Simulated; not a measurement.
# NiF2, rutile type: two electronic states of one cell

An SCF can end in more than one state. Here NiF2, rutile type, a structure type of another compound, with these elements put in, is run from each state found earlier: which lies lowest, and what else changes?

Program: an electronic-structure code. Level of theory: DFT, PBE, with U_eff = 3.07 eV on Ni d, plane waves, PAW. These are calculated values, not measurements.

### 1 The structure

The structure is tetragonal, space group P4_2/mnm (No. 136). The conventional cell has a = 4.713 Å, b = 4.713 Å, c = 3.098 Å, α = 90.00°, β = 90.00°, γ = 90.00°. Ni (site symmetry mmm) is surrounded by 6 F at 2.03 Å. F (site symmetry m2m) is surrounded by 3 Ni at 2.03 Å.

Coordinates:

```
CELL_PARAMETERS angstrom
4.71325 0.00000 0.00000
0.00000 4.71325 0.00000
0.00000 0.00000 3.09826
ATOMIC_POSITIONS crystal
Ni 0.00000 0.00000 0.00000
Ni 0.50000 0.50000 0.50000
F 0.30400 0.30400 0.00000
F 0.69600 0.69600 0.00000
F 0.80400 0.19600 0.50000
F 0.19600 0.80400 0.50000
```

The states: A, Ni1 up, Ni2 down (collinear spin); B, Ni1 up, Ni2 up (collinear spin). Each run reads its own saved solution as saved_state.

### 2 Run from state A

input.yaml reads:

```yaml
crystal:
  lattice:
    - [4.71324515, 0.0, 0.0]
    - [0.0, 4.71324515, 0.0]
    - [0.0, 0.0, 3.09825961]
  atoms:
    - { symbol: Ni, position: [0.0, 0.0, 0.0], spin: 2.0 }
    - { symbol: Ni, position: [0.5, 0.5, 0.5], spin: -2.0 }
    - { symbol: F, position: [0.304, 0.304, 0.0] }
    - { symbol: F, position: [0.696, 0.696, 0.0] }
    - { symbol: F, position: [0.804, 0.196, 0.5] }
    - { symbol: F, position: [0.196, 0.804, 0.5] }
kpoints:
  mp_grid: { grid: [5, 5, 8], shift: [0, 0, 0] }
  band_path:
    path:
      - [0.0, 0.0, 0.0]
      - [0.0, 0.5, 0.0]
      - [0.5, 0.5, 0.0]
      - [0.0, 0.0, 0.0]
      - [0.0, 0.0, 0.5]
      - [0.0, 0.5, 0.5]
      - [0.5, 0.5, 0.5]
      - [0.0, 0.0, 0.5]
      - [0.0, 0.5, 0.0]
      - [0.0, 0.5, 0.5]
      - [0.5, 0.5, 0.0]
    npoints: 6
magnetization:
  spin_polarized: true
scf:
  occupations: { method: fermi_dirac, width: 0.0868 }
  lower_state_search: "off"
  max_iter: 200
hamiltonian:
  pseudopotentials: { kind: paw }
  xc: pbe
  hubbard:
    projectors: all-electron-ortho-atomic
    sites: [{ species: Ni, l: d, u_eff: 3.07 }]
basis:
  ecutwfc: 420
  fft_grid_basis: typed
output:
  forces: true
  stress: true
  eigenvalues: true
  bader: true
  populations: true
  elf: true
  write_potential: true
  volumetric_format: npy
  dos:
    e_range: [-12, 8]
    de: 0.05
    projected: { site_lists: { F: [F], Ni: [Ni] } }
checkpoint:
  read: saved_state
```

### 4 Run from state B

Edit input.yaml of step 2 so:

```diff
@@ -7,3 +7,3 @@
     - { symbol: Ni, position: [0.0, 0.0, 0.0], spin: 2.0 }
-    - { symbol: Ni, position: [0.5, 0.5, 0.5], spin: -2.0 }
+    - { symbol: Ni, position: [0.5, 0.5, 0.5], spin: 2.0 }
     - { symbol: F, position: [0.304, 0.304, 0.0] }
@@ -14,16 +14,2 @@
   mp_grid: { grid: [5, 5, 8], shift: [0, 0, 0] }
-  band_path:
-    path:
-      - [0.0, 0.0, 0.0]
-      - [0.0, 0.5, 0.0]
-      - [0.5, 0.5, 0.0]
-      - [0.0, 0.0, 0.0]
-      - [0.0, 0.0, 0.5]
-      - [0.0, 0.5, 0.5]
-      - [0.5, 0.5, 0.5]
-      - [0.0, 0.0, 0.5]
-      - [0.0, 0.5, 0.0]
-      - [0.0, 0.5, 0.5]
-      - [0.5, 0.5, 0.0]
-    npoints: 6
 magnetization:
```

(Steps that only read results are left out.)

**Question.** What will these runs give? Wanted: for each run, free energy; largest site moment; size of the net moment; gap; pressure; largest force.

As calculated:

| state | free energy (meV/atom) | largest site moment (μB) | size of the net moment (μB/cell) | gap (eV) | pressure (GPa) | largest force (eV/Å) | SCF cycles |
| --- | --- | --- | --- | --- | --- | --- | --- |
| A | 0.0 | 1.70 | 0.00 | 3.42 | 1.9 | 0.05 | 13 |
| B | 10.7 | 1.73 | 4.00 | 2.91 | 2.3 | 0.02 | 11 |

State A wins by 10.7 meV per atom over B. Gaps that take in a band path and gaps read on the mesh alone aren't sampled alike. Every run converged, so convergence alone does not show that a state is the lowest.

Caveats: gaps of Fe, Co and Ni magnets can come out low on these datasets.

Of two timed runs behind this (inputs of 6 atoms), the shorter needed 37 s of wall time and the longer 50 s, on one thread (processor not recorded). The program was a development build.
